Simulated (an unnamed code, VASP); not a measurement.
# Two plane-wave programs on AlN

Contents of INCAR:

```
PREC = Accurate ; ENCUT = 520
EDIFF = 1E-6 ; ISMEAR = 0
SIGMA = 0.05 ; LREAL = F
LASPH = T ; NELM = 60
ALGO = Normal ; ISIF = 2
LWAVE = F ; LCHARG = T
LDIPOL = T ; IDIPOL = 3
DIPOL = 0.5 0.5 0.235 ; GGA = PE
IVDW = 12 ; LELF = T
LVHAR = T ; LVACPOTAV = T
NBANDS = 11
```

File KPOINTS:

```
Automatic mesh
0
Gamma
  9 9 1
```

POSCAR

```
AlN
1.0
    3.1214342925      0.0000000000      0.0000000000
   -1.5607171463      2.7032413935      0.0000000000
    0.0000000000      0.0000000000     17.0000000000
Al N
1 1
Direct
    0.3333333333      0.6666666667      0.2352941176
    0.6666666667      0.3333333333      0.2352941176
```

Input for the unnamed code:

```yaml
crystal:
  lattice:
    - [3.1214342925, 0.0, 0.0]
    - [-1.5607171463, 2.7032413935, 0.0]
    - [0.0, 0.0, 17.0]
  atoms:
    - { symbol: Al, position: [0.3333333333, 0.6666666667, 0.2352941176] }
    - { symbol: "N", position: [0.6666666667, 0.3333333333, 0.2352941176] }
basis:
  ecutwfc: 420
kpoints:
  mp_grid: { grid: [9, 9, 1] }
hamiltonian:
  xc: pbe
  dispersion: d3bj
scf:
  occupations: { method: gaussian, width: 0.05 }
output:
  forces: true
  eigenvalues: true
efield:
  axis: 3
  dipole_correction: true
  ramp_width: 0.04
```

Alike in both runs: task single point; functional PBE; dispersion D3(BJ); k mesh 9 × 9 × 1; occupations gaussian, width 0.05 eV; no spin polarisation.

|  | VASP | unnamed code |
| --- | --- | --- |
| version | VASP 6.6.1 | unnamed code |
| potentials or method | VASP PAW PBE potentials, release 64 (Al, N) | scalar-relativistic, plane waves, PAW |
| plane-wave cutoff (eV) | 520 | 420 |
| valence electrons in the cell | 8 | 8 |

```csv
,VASP,unnamed code,unnamed code less VASP
gap on the k mesh at the Fermi level (eV),2.92,2.92,0.000
least direct gap on the mesh (eV),3.63,3.63,0.000
```

How long it took:

- unnamed code: 2 s of wall time on 1 thread of an Arm Neoverse V1, started by `dft run input.yaml --threads 1 --pin off --max-ram 3072MiB --backend cpu --events-out ev --progress --plain --runs-dir out`.

Each time is that of a single run on a host shared with other jobs, which can slow it. A run may also have computed things that aren't shown. The unnamed code was a development build. These times show the scale of the cost.
